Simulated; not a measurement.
GaF, 2 atoms in the cell. Symmetry: F-43m, No. 216, cubic system. Conventional cell: a = 5.154 Å, b = 5.154 Å, c = 5.154 Å, α = 90.00°, β = 90.00°, γ = 90.00°. Ga (site symmetry -43m) has 4 F at 2.23 Å as nearest neighbours. F (site symmetry -43m) is surrounded by 4 Ga at 2.23 Å. The cell was built by a generator and needn't be a form met in nature.

| Property | Result |
| --- | --- |
| Program | unnamed code |
| Task | band structure |
| Functional | PBE |
| Potentials or basis | built-in PAW |
| Cutoff | 420 eV (not typed: the program's choice for these potentials) |
| k mesh | 9 × 9 × 9 |
| Occupations | fermi-dirac, width 0.05 eV |
| Spin | no spin polarisation |
| Path | [["G", "X", "W", "K", "G", "L", "U", "W", "L", "K"], ["U", "X"]] |
| Points for each segment of the path | 14 |

Potentials or basis: built-in PAW.

Run with:

```bash
$ dft run input.yaml --threads 2 --pin off --max-ram 5632MiB --backend cpu --events-out ev --progress --plain --runs-dir out
```

Hardware: 2 threads of Arm Neoverse V2, on a shared host.

**Question.** How long does it take, and how much memory?

**Answer.** Run time: 2.2 s on 2 threads of Arm Neoverse V2, with other jobs on the host, peak memory 0.29 GiB. Counts: scf iterations 7, plane waves 645, k points 35, bands 16.
